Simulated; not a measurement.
A relaxed cell of Be3Se2O is given with its symmetry left out. The cell was found from a proposed guess, not taken from experiment.

The calculation used DFT PBE, scalar-relativistic, plane waves, PAW. Cutoff 420 eV, Γ-centred mesh, Gaussian smearing, no spin polarisation.

```xyz
12
Lattice="5.0735 -2.8700 0.0000 5.0735 2.8700 0.0000 0.0000 0.0000 5.4420" Properties=species:S:1:pos:R:3 pbc="T T T"
Be    6.4317   -1.1745    4.9709
Be    3.7153   -1.1745    4.9709
Be    5.0735    2.2422    4.5068
Be    6.4317    1.1745    2.2499
Be    3.7153    1.1745    2.2499
Be    5.0735   -2.2422    1.7858
Se    6.6928   -1.0073    2.7602
Se    6.6928    1.0073    0.0392
Se    3.4542    1.0073    0.0392
Se    3.4542   -1.0073    2.7602
O     5.0735   -2.0284    5.4409
O     5.0735    2.0284    2.7199
```

Formation energies are uncorrected and refer to the elements' standard structures at the same level (O₂ as a molecule).

(1) What space group does it have?

(2) How far does it lie from the elements in energy?

(3) Is it a metal?

## Answers

(1) Cmc2_1 (No. 36), with Se and O ordered on wurtzite sites. Conventional cell: a = 10.147 Å, b = 5.740 Å, c = 5.442 Å. Around Be on a site of symmetry 1 lie 1 O at 1.67 Å and 3 Se at 2.23–2.26 Å; around Be on a site of symmetry m lie 2 O at 1.74–1.80 Å and 2 Se at 2.26 Å; Se is surrounded by 4 Be at 2.23–2.26 Å; O is surrounded by 4 Be at 1.67–1.80 Å.

(2) −1.237 eV/atom. Whether it is stable depends on the other phases of the system, which aren't compared here.

(3) No, the gap on the 6×6×4 mesh is 3.04 eV.

The last run used a 6×6×4 mesh (in the run's order of axes) for its 12-atom cell and Gaussian smearing of 0.02 eV. Kohn–Sham gaps at this level usually fall short of measured ones. The reference form of Se is held partly by dispersion forces, which this level lacks. A later test with randomly moved atoms came back to the same energy, though modes that don't fit the test's cell weren't probed.

Of two of the runs behind this (PBE cell relaxation; inputs of 12 atoms), the shorter needed 33 s of wall time and the longer 3 min, on one thread of Arm Neoverse V2. Launch command: `dft run input.yaml --threads 1 --pin off --max-ram 2560MiB --backend cpu --events-out ev --progress --plain --runs-dir out`. The hosts were shared with other jobs. The program was a development build.
